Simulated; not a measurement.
Level of theory: DFT PBE, scalar-relativistic, plane waves, PAW. All cells share a 420 eV cutoff and Γ-centred k meshes spaced at most about 0.3 Å⁻¹ (about 0.25 or finer for metals, 2π included). Collinear spin in cells that started with moments and kept them past the coarse steps, no spin elsewhere.

Temperature and zero-point effects are left out.

Compare these two cells of MoF, each relaxed at this level.

1. (site moments Mo 0.6 μB)

```
CELL_PARAMETERS angstrom
0.00000 2.44314 2.44314
2.44314 0.00000 2.44314
2.44314 2.44314 0.00000
ATOMIC_POSITIONS crystal
Mo 0.00000 0.00000 0.00000
F 0.25000 0.25000 0.25000
```

2. (no spin)

```
CELL_PARAMETERS angstrom
0.00000 2.93622 2.93622
2.93622 0.00000 2.93622
2.93622 2.93622 0.00000
ATOMIC_POSITIONS crystal
Mo 0.00000 0.00000 0.00000
Mo 0.25000 0.25000 0.25000
F 0.50000 0.50000 0.50000
F 0.75000 0.75000 0.75000
```

Task: Which would you expect to be lower, and how large is the difference?

Result: Cell 2 is lower, by 297 meV/atom. Cell 1 has the zinc blende type, space group F-43m (No. 216), 14.6 Å³/atom and no gap on its mesh; cell 2 has space group Fd-3m (No. 227), 12.7 Å³/atom and no gap. Counting F atoms around Mo (those within 1.25 times the shortest such distance or 1.15 times the sum of covalent radii, 1.27 where that leaves under three; a plus sign parts nearer from farther groups; the shortest distance is added where it exceeds 1.18 times the sum of covalent radii), cell 1 has Mo 4 and cell 2 has Mo 4+6 from 2.5 Å. Their magnetic states differ too. The denser one is the lower, and pressure would at first widen the difference. In cell 1, Mo has 4 F at 2.12 Å; F is surrounded by 4 Mo at 2.12 Å. In cell 2, Mo is surrounded by 4 F at 2.54 Å, 4 Mo at 2.54 Å and 6 F at 2.94 Å; F has 4 F at 2.54 Å, 4 Mo at 2.54 Å and 6 Mo at 2.94 Å. Both come from invented guesses. A third cell relaxed alike, in R-3m, lies 0.33 eV/atom below the lower of the two.

The magnetic state reached may not be the lowest. Cells relaxed within their symmetry can be saddle points. Some candidate types were left out of the draw beforehand, so a known form may be missing.

Run times: 3 of the runs behind this (PBE cell relaxation; inputs of 2 to 4 atoms) needed 65 s to 16 min of wall time each, on one thread of Intel Xeon at 2.5 GHz (Skylake/Cascade Lake). Launch command: `dft run input.yaml --threads 1 --pin off --max-ram 2560MiB --backend cpu --events-out ev --progress --plain --runs-dir out`. The hosts were shared, so the times are rough. The program was a development build.
